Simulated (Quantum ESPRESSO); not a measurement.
Crystal: TiS.

```
Ti S
1.0
     4.04532    0.00000    0.00000
    -2.02266    3.50335    0.00000
     0.00000    0.00000    5.63819
Ti S
2 2
Direct
  0.00000 0.00000 0.00000
  0.00000 0.00000 0.50000
  0.33333 0.66667 0.25000
  0.66667 0.33333 0.75000
```

The cell comes from a database or a generator and needn't be the stable form of this composition.

Base run:

* Program: Quantum ESPRESSO 7.5
* Functional: LDA
* Potentials or basis: GBRV 1.5 LDA
* Cutoff: 612 eV
* Density cutoff: 4898 eV
* k mesh: 5 × 5 × 4
* Occupations: gaussian, width 0.05 eV
* Spin: collinear spin, antiferromagnetic start
* Starting moments: [2.0, -2.0, 0.0, 0.0] μB
* Hubbard terms: Ti d U = 5 eV

Its results: band gap on the k mesh none (metal or under the smearing width); pressure -10.1 GPa; net moment 0.00 μB per cell; site moments Ti +1.48, -1.48; S -0.00 μB.

Problem. The run is repeated on the same cell with these changes: hubbard terms from Ti d U = 5 eV to Ti d U = 8 eV. What comes out?

Solution. Band gap on the k mesh none (metal or under the smearing width); pressure -5.6 GPa; net moment 0.00 μB per cell; site moments Ti +1.59, -1.59; S +0.00 μB.

Of two timed runs behind this (LDA+U single point; inputs of 4 atoms), the shorter needed 56 s of wall time and the longer 65 s, on 2 MPI ranks of Arm Neoverse V2. Launch command of the longer: `OMP_NUM_THREADS=1 mpirun -n 2 pw.x -nk 2 -in pw.in > pw.out`. The hosts were shared with other jobs, which can slow a run.
